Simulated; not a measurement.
A trial cell of In2SbN, before relaxation:

```cif
data_structure
_symmetry_space_group_name_H-M 'P4/mmm'
_symmetry_Int_Tables_number 123
_cell_length_a 3.9757
_cell_length_b 3.9757
_cell_length_c 5.5406
_cell_angle_alpha 90.000
_cell_angle_beta 90.000
_cell_angle_gamma 90.000
_cell_volume 87.57
loop_
_atom_site_label
_atom_site_type_symbol
_atom_site_symmetry_multiplicity
_atom_site_Wyckoff_symbol
_atom_site_fract_x
_atom_site_fract_y
_atom_site_fract_z
_atom_site_occupancy
In1 In 1 d 0.50000 0.50000 0.50000 1
In2 In 1 a 0.00000 0.00000 0.00000 1
Sb1 Sb 1 b 0.00000 0.00000 0.50000 1
N1 N 1 c 0.50000 0.50000 0.00000 1
```

The calculation used DFT PBE, scalar-relativistic, plane waves, PAW. Cutoff 420 eV, Gaussian smearing, Γ-centred meshes. Cell and atoms relax on a converged mesh. In metals the finer mesh still leaves noise of several meV/atom or more. The steps can't lower the symmetry of their start. No spin polarisation.

A guess keeps its type if space group and coordination stay and the shape of the cell changes little (axis ratios within about 15 %, angles within 6°); the volume may change.

Task: Does it keep its structure type, or change into something else?

Result: It keeps its type. The symmetry stays P4/mmm (No. 123). The volume per atom grows by 2.2 %, from 21.9 to 22.4 Å³. The shortest distance goes from 2.77 Å (In–N and In–Sb) to 2.80 Å (In–N and In–Sb). The ratio c/a of the conventional cell changes by a factor of 1.00. Counting neighbours within 15 % of an atom's shortest distance, the start has In 6, N 6, Sb 6 and the end In 6, N 6, Sb 6.

The last run used a 12×12×8 mesh (in the run's order of axes) for its 4-atom cell and Gaussian smearing of 0.10 eV. These runs have no spin–orbit coupling, which can matter for Sb. Symmetry constrained the relaxation, so the result can be a saddle point. Another cell of In2SbN relaxed alike, in P-4m2, lies 0.54 eV/atom lower, so this cell isn't the stable form at this level.

Wall-clock times with 4 atoms in the input, where recorded: PBE single point, 5.3 s; PBE cell relaxation (2 runs), 3.6 to 4.9 min each. They ran on one thread of Intel Xeon at 2.5 GHz (Skylake/Cascade Lake). Launch command: `dft run input.yaml --threads 1 --pin off --max-ram 2560MiB --backend cpu --events-out ev --progress --plain --runs-dir out`. Each time covers all that its run computed. The hosts were shared, so the times are rough. The program was a development build.
